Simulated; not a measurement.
5 guesses for ZrHF₃ and where they end

These are results of DFT PBE, scalar-relativistic, plane waves, PAW, not measurements. All cells share a 420 eV cutoff and Γ-centred k meshes spaced at most about 0.3 Å⁻¹ (about 0.25 or finer for metals, 2π included). Collinear spin in cells that started with moments and kept them past the coarse steps, no spin elsewhere.

Each guess was relaxed in cell and atoms at zero pressure, within the symmetry of its start. These are static total energies at zero pressure. Coordination counts F or H atoms around Zr (for each partner element, those within 1.25 times its shortest distance or 1.15 times the sum of covalent radii, where it is the nearest in units of that sum or under 1.3; a plus sign parts groups by distance over the sum of covalent radii).

```csv
guess,made from,start group,V start (Å³/atom),end group,V end (Å³/atom),coordination at the end,gap on mesh (eV),largest moment (μB),E over the lowest end (meV/atom)
1,KCoF3 type,Pm-3m,9.8,Pm-3m (cubic perovskite),9.3,Zr 12,0,0.7,1287
2,LaCuO3 type,P4/mmm,9.7,P4/mmm,9.3,Zr 12,0,-,1276
3,LaTiO3 type,Pm-3m,9.9,Pm-3m (cubic perovskite),14.3,Zr 6,0,0.4,430
4,CsClO3 type,R3m,10.8,R3m,13.4,Zr 7,3.09,-,0
5,VPbO3 type,P4mm,11.1,?,?,?,?,?,?
```

Guess 5 as it starts:

```yaml
crystal:
  lattice:
    - [3.56353, 0.00000, 0.00000]
    - [0.00000, 3.56353, 0.00000]
    - [0.00000, 0.00000, 4.37961]
  atoms:
    - { symbol: Zr, position: [0.00000, 0.00000, 0.00000] }
    - { symbol: H, position: [0.50000, 0.50000, 0.57080] }
    - { symbol: F, position: [0.50000, 0.00000, 0.88060] }
    - { symbol: F, position: [0.00000, 0.50000, 0.88060] }
    - { symbol: F, position: [0.00000, 0.00000, 0.35800] }
```

Q: Fill in the missing row: what does this guess relax into, and where does it rank?

A: It ends in space group P4mm (No. 99), with a = 3.563 Å, c = 5.622 Å, 14.3 Å³/atom and a gap of 3.07 eV, without spin. It lies 200 meV/atom over the lowest end, above guess 4 and below guess 3. Counting F or H atoms around Zr, this end has Zr 5+4 and the lowest (guess 4) has Zr 7.

```
CELL_PARAMETERS angstrom
3.56258 0.00000 0.00000
0.00000 3.56258 0.00000
0.00000 0.00000 5.62154
ATOMIC_POSITIONS crystal
Zr 0.00000 0.00000 0.12293
H 0.50000 0.50000 0.24375
F 0.50000 0.00000 0.93177
F 0.00000 0.50000 0.93177
F 0.00000 0.00000 0.45978
```

Formation energies are uncorrected and refer to the elements' standard structures at the same level (F₂, H₂ as molecules).

Q: Is the lowest end bound against the elements?

A: Yes: its formation energy is −2.734 eV/atom. Whether it is stable depends on the other phases of the system, which aren't compared here.

The k mesh leaves some 4 meV/atom of noise in the energy of each metallic cell. No dispersion correction is applied, so the spacing and binding between layers, chains or molecules are poorly described (P4mm), and this can change margins and order among such cells. Kohn–Sham gaps at this level usually fall short of measured ones. With hydrogen, zero-point motion can shift formation energies by some tens of meV/atom. Another magnetic order may lie lower. Cells relaxed within their symmetry can be saddle points. A lower structure may well exist outside this small set. Some structure types and database cells were kept out of the candidates from the start, so a known form may be missing.

Timing: 5 of the runs behind this (PBE cell relaxation; inputs of 5 atoms) needed 1.7 to 4.1 min of wall time each (median 2.3 min), on one thread of Intel Xeon at 2.5 GHz (Skylake/Cascade Lake). Launch command: `dft run input.yaml --threads 1 --pin off --max-ram 2560MiB --backend cpu --events-out ev --progress --plain --runs-dir out`. The hosts were shared, and the program was a development build.
